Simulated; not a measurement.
Computed with an electronic-structure code, DFT PBE, scalar-relativistic, plane waves, PAW. All cells share a 420 eV cutoff and Γ-centred k meshes spaced at most about 0.3 Å⁻¹ (about 0.25 or finer for metals, 2π included). No spin polarisation.

These are static total energies at zero pressure.

Question: Order these relaxed structures of Sn₃GeSe₄ by energy, lowest first, with the energy over the lowest of them.
A.

```
Sn Ge Se
1.0
     4.22225   -5.96723    0.00000
     4.22225    5.96723    0.00000
     0.00000    0.00000    4.21681
Sn Ge Se
3 1 4
Cartesian
  2.1111 2.9836 2.1084
  2.1111 -2.9836 2.1084
  4.2222 0.0000 0.0000
  0.0000 0.0000 0.0000
  4.2222 -3.0534 0.0000
  6.4321 0.0000 2.1084
  2.0124 0.0000 2.1084
  4.2222 3.0534 0.0000
```

B.

```
Sn Ge Se
1.0
     5.97161    0.00000    0.00000
     0.00000    5.97161    0.00000
     0.00000    0.00000    5.97161
Sn Ge Se
3 1 4
Cartesian
  2.9858 0.0000 2.9858
  0.0000 2.9858 2.9858
  2.9858 2.9858 0.0000
  0.0000 0.0000 0.0000
  2.9858 2.9858 2.9858
  0.0000 2.9858 0.0000
  2.9858 0.0000 0.0000
  0.0000 0.0000 2.9858
```

Answer: A (0 meV/atom), B (10 meV/atom). Forms: A Cmmm; B Pm-3m. Counting Se atoms around Ge and Sn (those within 1.25 times the shortest such distance or 1.15 times the sum of covalent radii; the shortest distance is added where it is long for a bond): A has Sn 6, Ge 6 from 2.9 Å; B has Sn 6, Ge 6 from 3.0 Å. Both come from invented guesses. Shaken at random and relaxed again, A falls into a cell with Sn and Ge ordered on rock salt sites, space group Pm (No. 6), 9 meV/atom lower and the lowest form computed, so it is a saddle point or a shallow minimum.

For metals, differences of a few meV/atom aren't resolved. Cells without such a test can be saddle points. Some types were kept out of the candidates beforehand, so the set may lack a known form.
